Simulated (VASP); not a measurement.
Input of a VASP 6.6.1 run:

The input INCAR:

```
SYSTEM = MgTe
PREC     = Accurate       ! precision mode
ENCUT    = 520            ! plane-wave cutoff, eV
EDIFF    = 1E-6           ! SCF threshold, eV
ISMEAR   = -1             ! smearing method
SIGMA    = 0.02           ! smearing width, eV
LREAL    = .False.        ! projectors in reciprocal space
LASPH    = .True.         ! aspherical terms in the spheres
NELM     = 100            ! most SCF steps
ALGO     = Fast           ! electronic algorithm
ISIF     = 2              ! what is computed and relaxed
LWAVE    = .False.        ! write WAVECAR
LCHARG   = .True.         ! write CHGCAR
GGA      = PE             ! functional
LELF     = .True.         ! ELF
LVHAR    = .True.       
NBANDS   = 11             ! bands
```

KPOINTS

```
regular mesh
0
Gamma
  8 8 8
  0 0 0
```

File POSCAR:

```
MgTe
1.0
    0.0000000000      2.9754042756      2.9754042756
    2.9513035010      0.0000000000      2.9754042756
    2.9513035010      2.9754042756      0.0000000000
Mg Te
1 1
Direct
    0.0000000000      0.0000000000      0.0000000000
    0.5000000000      0.5000000000      0.5000000000
```

Potentials or basis: VASP PAW PBE potentials, release 64 (Mg, Te).

Launch:

```console
$ cat potpaw_PBE.64/Mg/POTCAR potpaw_PBE.64/Te/POTCAR > POTCAR
$ mpirun -np 1 vasp_std > vasp.out
```

**Question.** What does it give for the band gap on the k mesh?

**Answer.** 0.39 eV, indirect (least direct gap 2.21 eV).

**Question.** Predict the pressure.

**Answer.** 0.9 GPa.

Stress tensor (GPa, compression positive):
```
1.32 0.00 0.00
0.00 0.74 0.00
0.00 0.00 0.74
```

Caveat: spin-orbit coupling is left out, which moves the levels of the heavy elements. A k mesh can miss the band edges.

Timing: the PBE single point behind this (2 atoms in its input) took 20 s of wall time on one MPI rank of Intel Xeon Platinum 8488C (Sapphire Rapids). The host was shared, so the time is rough.
